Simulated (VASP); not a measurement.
# Al: training a machine-learned force field on the fly

Al, Im-3m (no. 229), 36 atoms in the cell. PBE, on-the-fly training of a machine-learned force field; PAW potentials Al (PBE set).

Ensemble: NpT.

## Input

INCAR.step1:
```
SYSTEM = Al
ALGO = Fast
EDIFF = 1E-5
ENCUT = 320
GGA = PE
IBRION = 0
ISIF = 3
ISMEAR = -1
ISYM = 0
KPAR = 4
LANGEVIN_GAMMA = 10
LANGEVIN_GAMMA_L = 10
LASPH = .TRUE.
LCHARG = .FALSE.
LREAL = Auto
LWAVE = .FALSE.
MDALGO = 3
ML_LMLFF = .TRUE.
ML_MODE = train
NCORE = 2
NELM = 60
NSW = 3000
PMASS = 100
POTIM = 2.0
PREC = Normal
RANDOM_SEED = 809426 0 0
SIGMA = 0.072
TEBEG = 251
TEEND = 1090
```

INCAR.step2, as INCAR.step1 but for:
```
- NSW = 3000
- TEBEG = 251
- TEEND = 1090
+ NSW = 1500
+ TEBEG = 1772
+ TEEND = 1772
```

INCAR.step3, as INCAR.step2 but for:
```
- NSW = 1500
- TEEND = 1772
+ NSW = 3000
+ TEEND = 886
```

INCAR.step4:
```
SYSTEM = Al
ALGO = Fast
EDIFF = 1E-5
ENCUT = 320
GGA = PE
ISMEAR = -1
ISYM = 0
KPAR = 4
LASPH = .TRUE.
LCHARG = .FALSE.
LREAL = Auto
LWAVE = .FALSE.
ML_LMLFF = .TRUE.
ML_MODE = refit
NCORE = 2
NELM = 60
PREC = Normal
SIGMA = 0.072
```

KPOINTS:
```
k-points
0
Monkhorst-Pack
  2 2 2
```

ICONST:
```
LA 1 2 0
LA 1 3 0
LA 2 3 0
LR 1 0
LR 2 0
LR 3 0
S 1 0 0 0 0 0 0
S 0 1 0 0 0 0 0
S 0 0 1 0 0 0 0
S 0 0 0 1 -1 0 0
S 0 0 0 1.3333333 0 -1 0
```

POSCAR.step1:
```
Al
1.0
   -4.7736560700      4.7736560700      4.7736560700
    4.7736560700     -4.7736560700      4.7736560700
    6.3648747600      6.3648747600     -6.3648747600
Al
36
Direct
    0.0000000000      0.0000000000      0.0000000000
    0.0000000000      0.0000000000      0.2500000000
    0.0000000000      0.0000000000      0.5000000000
    0.0000000000      0.0000000000      0.7500000000
    0.0000000000      0.3333333333      0.0000000000
    0.0000000000      0.3333333333      0.2500000000
    0.0000000000      0.3333333333      0.5000000000
    0.0000000000      0.3333333333      0.7500000000
    0.0000000000      0.6666666667      0.0000000000
    0.0000000000      0.6666666667      0.2500000000
    0.0000000000      0.6666666667      0.5000000000
    0.0000000000      0.6666666667      0.7500000000
    0.3333333333      0.0000000000      0.0000000000
    0.3333333333      0.0000000000      0.2500000000
    0.3333333333      0.0000000000      0.5000000000
    0.3333333333      0.0000000000      0.7500000000
    0.3333333333      0.3333333333      0.0000000000
    0.3333333333      0.3333333333      0.2500000000
    0.3333333333      0.3333333333      0.5000000000
    0.3333333333      0.3333333333      0.7500000000
    0.3333333333      0.6666666667      0.0000000000
    0.3333333333      0.6666666667      0.2500000000
    0.3333333333      0.6666666667      0.5000000000
    0.3333333333      0.6666666667      0.7500000000
    0.6666666667      0.0000000000      0.0000000000
    0.6666666667      0.0000000000      0.2500000000
    0.6666666667      0.0000000000      0.5000000000
    0.6666666667      0.0000000000      0.7500000000
    0.6666666667      0.3333333333      0.0000000000
    0.6666666667      0.3333333333      0.2500000000
    0.6666666667      0.3333333333      0.5000000000
    0.6666666667      0.3333333333      0.7500000000
    0.6666666667      0.6666666667      0.0000000000
    0.6666666667      0.6666666667      0.2500000000
    0.6666666667      0.6666666667      0.5000000000
    0.6666666667      0.6666666667      0.7500000000
```

Commands (each step's output is kept before the next begins):
```
cat potpaw_PBE.64/Al/POTCAR > POTCAR
cp INCAR.step1 INCAR
cp POSCAR.step1 POSCAR
mpirun -np 8 vasp_std > vasp.out
cp ML_ABN ../ML_AB1
cp ML_ABN ML_AB
cp INCAR.step2 INCAR
mpirun -np 8 vasp_std > vasp.out
cp ML_ABN ../ML_AB1
cp CONTCAR POSCAR
cp ML_ABN ML_AB
cp INCAR.step3 INCAR
mpirun -np 8 vasp_std > vasp.out
cp ML_ABN ../ML_AB1
cp ML_FFN ../ML_FFB
cp ML_ABN ML_AB
cp INCAR.step4 INCAR
mpirun -np 8 vasp_std > vasp.out
cp ML_FFN ../ML_FF
```

## Result

- Force error on the training data (eV/Å): 0.0613
- Energy error on the training data (eV/atom): 0.00450
- Steps with first-principles forces: 125
- Steps in all: 7500

Stages of the training:

| From (K) | To (K) | Steps | With first-principles forces | Force error (eV/Å) |
|---|---|---|---|---|
| 251 | 1090 | 3000 | 24 | 0.0428 |
| 1772 | 1772 | 1500 | 59 | 0.0602 |
| 1772 | 886 | 3000 | 42 | 0.0653 |

ICONST holds the cell's shape from the second stage on; the first runs without it.

The force field was trained in 7500 steps, 125 of them with a first-principles calculation.

VASP 6.6.1 took 649 s on 8 cores (Intel Xeon 6975P-C (Granite Rapids)), a shared host.
